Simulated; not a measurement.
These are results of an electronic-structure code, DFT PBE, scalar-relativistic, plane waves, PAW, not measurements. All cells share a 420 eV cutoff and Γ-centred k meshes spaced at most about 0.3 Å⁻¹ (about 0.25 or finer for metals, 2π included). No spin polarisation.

These are static total energies at zero pressure.

Two forms of Ge2Sb3Se were relaxed alike.

A.

```yaml
crystal:
  lattice:
    - [-2.81391, 2.81391, 5.37897]
    - [2.81391, -2.81391, 5.37897]
    - [2.81391, 2.81391, -5.37897]
  atoms:
    - { symbol: Ge, position: [0.73354, 0.73354, 0.00000] }
    - { symbol: Ge, position: [0.26646, 0.26646, 0.00000] }
    - { symbol: Sb, position: [0.75000, 0.25000, 0.50000] }
    - { symbol: Sb, position: [0.25000, 0.75000, 0.50000] }
    - { symbol: Sb, position: [0.00000, 0.00000, 0.00000] }
    - { symbol: Se, position: [0.50000, 0.50000, 0.00000] }
```

B.

```yaml
crystal:
  lattice:
    - [4.02833, 0.00000, 0.00000]
    - [0.00000, 4.02833, 0.00000]
    - [0.00000, 0.00000, 9.55238]
  atoms:
    - { symbol: Ge, position: [0.50000, 0.00000, 0.69223] }
    - { symbol: Ge, position: [0.00000, 0.50000, 0.30777] }
    - { symbol: Sb, position: [0.50000, 0.00000, 0.38762] }
    - { symbol: Sb, position: [0.00000, 0.50000, 0.61238] }
    - { symbol: Sb, position: [0.00000, 0.00000, 0.00000] }
    - { symbol: Se, position: [0.50000, 0.50000, 0.00000] }
```

Task: Which form is favoured at zero pressure, and by what margin per atom?

Result: B is lower, by 243 meV/atom. A has space group I4/mmm (No. 139), 28.4 Å³/atom and no gap on its mesh; B has space group P-4m2 (No. 115), 25.8 Å³/atom and no gap. Counting Ge or Sb atoms around Se (for each partner element, those within 1.25 times its shortest distance or 1.15 times the sum of covalent radii, where it is the nearest in units of that sum or under 1.3), A has Se 2 and B has Se 4. Even the lower one lies +0.20 eV/atom against the reference forms of the elements (uncorrected), so neither is stable at this level. Both come from invented guesses.

Weakly bound directions are ill-defined at this level, which has no dispersion term (P-4m2), and this can change margins and order among such cells. These runs have no spin–orbit coupling, which can matter for Sb. Cells relaxed within their symmetry can be saddle points.
